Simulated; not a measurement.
## Fe2Cu2Ge4O13 — ⁵⁷Fe Mössbauer parameters

Cell: a Materials Project structure (computed, not necessarily an observed phase) whose atoms were relaxed with PBE, the cell held.

```
CELL_PARAMETERS angstrom
4.96754 0.00000 0.00000
0.00000 8.70946 0.00000
-1.30064 0.00000 12.12889
ATOMIC_POSITIONS crystal
Fe 0.95570 0.06155 0.62271
Fe 0.04430 0.56155 0.37729
Fe 0.04430 0.93845 0.37729
Fe 0.95570 0.43845 0.62271
Cu 0.96040 0.99767 0.87501
Cu 0.03960 0.49767 0.12499
Cu 0.03960 0.00233 0.12499
Cu 0.96040 0.50233 0.87501
Ge 0.60658 0.75000 0.50799
Ge 0.39342 0.25000 0.49201
Ge 0.39551 0.75000 0.99433
Ge 0.60449 0.25000 0.00567
Ge 0.32842 0.75000 0.74476
Ge 0.67158 0.25000 0.25524
Ge 0.48029 0.75000 0.24062
Ge 0.51971 0.25000 0.75938
O 0.79840 0.41971 0.00274
O 0.20160 0.91971 0.99726
O 0.20160 0.58029 0.99726
O 0.79840 0.08029 0.00274
O 0.27601 0.75000 0.43392
O 0.72399 0.25000 0.56608
O 0.87253 0.42091 0.25896
O 0.12747 0.92091 0.74104
O 0.12747 0.57909 0.74104
O 0.87253 0.07909 0.25896
O 0.20814 0.42587 0.49563
O 0.79186 0.92587 0.50437
O 0.79186 0.57413 0.50437
O 0.20814 0.07413 0.49563
O 0.55381 0.75000 0.87094
O 0.44619 0.25000 0.12906
O 0.22451 0.25000 0.66357
O 0.77549 0.75000 0.33643
O 0.43549 0.25000 0.34926
O 0.56451 0.75000 0.65074
O 0.36625 0.25000 0.88660
O 0.63375 0.75000 0.11340
O 0.72920 0.08459 0.75268
O 0.27080 0.58459 0.24732
O 0.27080 0.91541 0.24732
O 0.72920 0.41541 0.75268
```

Sites (sets of like atoms) are named by element and the number of their first atom in this list.

Method: Kohn–Sham DFT, PBE+U (U = 4.0 eV on Fe d, U = 5.0 eV on Cu d), plane waves and PAW, scalar-relativistic, collinear spin, 420 eV cutoff, Γ-centred 7×4×3 k-points, Fermi–Dirac smearing 0.05 eV. Start moments as typed (μB): 5 5 -5 -5 -1 -1 1 1 0 0 0 0 0 0 0 0 0 0 0 0 0 0 0 0 0 0 0 0 0 0 0 0 0 0 0 0 0 0 0 0 0 0 by atom. The program fits them to the shells of the files, so those used differ somewhat.

Isomer shifts (against α-Fe) follow from the electron density at the nucleus, δ = α(ρ − ρ₀), with α = -0.366 mm s⁻¹ a₀³ and ρ₀ = 14904.00 a₀⁻³ from a line fitted to 10 measured compounds at this level of theory (rms miss 0.11 mm/s). ΔE_Q = ½eQV_zz(1 + η²/3)^½ with Q = 0.160 b for the 14.4 keV state. B_c is the Fermi-contact field along the atom's own moment; orbital and dipolar fields are not included.

Q: Where do the absorption lines lie when the magnetic splitting is averaged out (above the ordering temperature, with the gradients of this state)?

A: Fe (4 atoms a cell): δ = 0.44, |ΔE_Q| = 0.65 mm/s, a doublet at 0.11 and 0.76 mm/s.

Q: And the six lines of Fe from the contact field alone, leaving the quadrupole term aside?

A: With |B_c| = 31.4 T and nuclear moments 0.090604 and -0.15532 μN the lines lie at -4.63, -2.50, -0.36, 1.24, 3.37, 5.50 mm/s, in the ratio 3:2:1:1:2:3 for a powder. High-spin Fe(III) in oxides shows about 50 T, so a measured sextet would be far wider.

The largest force is 0.4 eV/Å, so the atoms aren't at the calculated equilibrium and relaxing them would move these values. With these PAW files V_zz is typically within 2 to 3 % of all-electron values, but misses above 10 % occur on Fe. The magnetic order is the one that the run reached from its start moments, not necessarily the measured one. Semilocal functionals underestimate the core's spin polarisation, so contact fields of ionic iron come out too small in magnitude.

Hardware: 4 threads of Intel Xeon 6975P-C (Granite Rapids) (x86_64; 32 cores open to the job, memory cap 10.0 GiB, no GPU), a shared host with a load of 0.5 a core. Wall time 6.3 min, CPU time 24 min, peak memory 7.8 GiB.
